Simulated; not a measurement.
# ThPt2Si2 (ThCr2Si2 type): other levels of theory at one geometry

One table from this session's results is given with a row withheld; the runs are named, their logs left out.

Computed with an electronic-structure code (DFT at several levels, plane waves, PAW, unless a step's input says otherwise).

1 further run of the same task is left out (it didn't finish).

### The starting structure

Symmetry: I4/mmm, No. 139, tetragonal system. The conventional cell has a = 4.269 Å, b = 4.269 Å, c = 9.960 Å, α = 90.00°, β = 90.00°, γ = 90.00°. Th (site symmetry 4/mmm) is surrounded by 8 Si at 3.24 Å and 8 Pt at 3.28 Å. Pt (site symmetry -4m2) is surrounded by 4 Si at 2.50 Å. Si (site symmetry 4mm) is surrounded by 1 Si at 2.38 Å and 4 Pt at 2.50 Å and 4 Th at 3.24 Å.

As a file:

```
Th Pt Si
1.0
    -2.13459    2.13459    4.98002
     2.13459   -2.13459    4.98002
     2.13459    2.13459   -4.98002
Th Pt Si
1 2 2
Direct
  0.00000 0.00000 0.00000
  0.75000 0.25000 0.50000
  0.25000 0.75000 0.50000
  0.38053 0.38053 0.00000
  0.61947 0.61947 0.00000
```

This cell comes from an earlier session at PBE: 18.153 Å³/atom at 0.02 GPa, on a 10×10×10 mesh, a metal on this mesh.

Levels to run: PBE+SOC; r²SCAN; PBEsol; LDA. Hardware: 4 threads of Arm Neoverse V1, shared host.

The first run:

File input.yaml:

```yaml
crystal:
  lattice:
    - [-2.1345915867, 2.1345915867, 4.9800245699]
    - [2.1345915867, -2.1345915867, 4.9800245699]
    - [2.1345915867, 2.1345915867, -4.9800245699]
  atoms:
    - { symbol: Th, position: [0.0, 0.0, 0.0] }
    - { symbol: Pt, position: [0.75, 0.25, 0.5] }
    - { symbol: Pt, position: [0.25, 0.75, 0.5] }
    - { symbol: Si, position: [0.3805320454, 0.3805320454, 0.0] }
    - { symbol: Si, position: [0.6194679546, 0.6194679546, 0.0] }
basis:
  ecutwfc: 420
  ecutrho_ratio: 4
kpoints:
  mp_grid: { grid: [10, 10, 10] }
hamiltonian:
  xc: pbe
scf:
  occupations: { method: gaussian, width: 0.05 }
output:
  forces: true
  stress: true
  eigenvalues: true
  populations: true
  hubbard: { sites: [{ species: Th, l: f }] }
  dos: { projected: true, de: 0.02 }
  write_density: true
  write_potential: true
  elf: true
  volumetric_format: npy
magnetization:
  noncollinear: true
  spin_orbit: true
```

Launch:

```console
$ dft run input.yaml --threads 4 --pin off --max-ram 8192MiB --backend cpu --events-out ev --progress --plain --runs-dir out
```

Steps of the session up to this table: PBE+SOC; r²SCAN; PBEsol; LDA.

One table of the session follows, with a row left open; its other results are not shown here.

```
  level  pressure (GPa)
    PBE             0.0
    LDA            -8.1
 PBEsol            -5.2
PBE+SOC            -0.4
 r²SCAN               ?
```

Q: Estimate the row for r²SCAN from the others.

As computed: pressure (GPa): -2.1. In the column «pressure (GPa)» it lies between PBEsol (-5.2) and PBE+SOC (-0.4).

The pressure runs from -8.1 GPa (LDA) to 0.0 GPa (PBE); a negative pressure means that level wants a smaller cell, a positive one a larger cell. Total energies of different levels have different zeros and can't be compared.

Wall times with 5 atoms in the input: PBEsol single point, 6.8 s; LDA single point, 6.8 s; r2SCAN single point, 17 s; PBE single point, 39 s; PBE single point with spin-orbit coupling, 71 s. They ran on 4 threads of Arm Neoverse V1. Each time covers all that its run computed. The machines were shared, and the program was a development build.
